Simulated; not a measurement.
The calculation used DFT PBE, scalar-relativistic, plane waves, PAW. All cells share a 420 eV cutoff and Γ-centred k meshes spaced about 0.3 Å⁻¹ or finer (0.25 for metals, 2π included). No spin polarisation.

Relaxed structures of Cd3SnO, with energies over the first row. Coordination counts Cd or Sn atoms around O (for each partner element, those within 1.25 times its shortest distance or 1.15 times the sum of covalent radii, where it is the nearest in units of that sum or under 1.3; a plus sign parts groups by distance over the sum of covalent radii).

```
#    form                       sites  V (Å³/atom)  coordination  ΔE (meV/atom)
1    P4mm  Cd 1a, 1b, 1b; Sn 1a; O 1a         20.9           O 5              0
2    Amm2      Cd 4d, 2b; Sn 2b; O 2a         21.7           O 4             11
3  P4/mmm      Cd 2g, 1c; Sn 1b; O 1d         21.7           O 4             37
4    P3m1  Cd 1a, 1b, 1b; Sn 1b; O 1a         20.8           O 6             41
5  I4/mcm      Cd 8h, 4a; Sn 4b; O 4c         21.3         O 4+2             98
```

A further structure, relaxed alike:

Space group P6_3/mmc (No. 194). a = 6.252 Å, b = 6.252 Å, c = 6.018 Å, α = 90.00°, β = 90.00°, γ = 120.00°
```csv
atom,site,symmetry,x,y,z
Cd,6h,mm2,0.8264,0.1736,0.7500
Sn,2d,-6m2,0.3333,0.6667,0.7500
O,2a,-3m.,0.0000,0.0000,0.5000
```

Question: Place it among the others.

Answer: It falls between rows 4 and 5, 62 meV/atom above row 1, with space group P6_3/mmc (No. 194) and 20.4 Å³/atom. Counting Cd or Sn atoms around O, this cell has O 6 and row 1 has O 5. Cd is surrounded by 2 O at 2.41 Å, 2 Cd at 2.99 Å, 2 Sn at 3.13 Å, 2 Cd at 3.26 Å and 2 Sn at 3.47 Å; around Sn lie 6 Cd at 3.13 Å and 6 Cd at 3.47 Å; O is surrounded by 6 Cd at 2.41 Å and 2 O at 3.01 Å.

For metals, differences of a few meV/atom aren't resolved. Row 1 has imaginary phonons (to 27i cm⁻¹ on its k mesh, which matters in a metal), so it may be a saddle point. Other cells relaxed within their symmetry can be saddle points.

Wall times, where recorded: PBE cell relaxation (6 runs, 5 to 10 atoms), 2.3 to 11 min each on one thread; PBE phonon run, 11 min on 3 threads. They ran on Intel Xeon Platinum 8259CL (Skylake/Cascade Lake). Launch command of the longest: `dft run input.yaml --threads 3 --pin off --max-ram 7680MiB --backend cpu --events-out ev --progress --plain --runs-dir out`. This isn't a like-for-like benchmark. The hosts were shared, so the times are rough. The program was a development build.
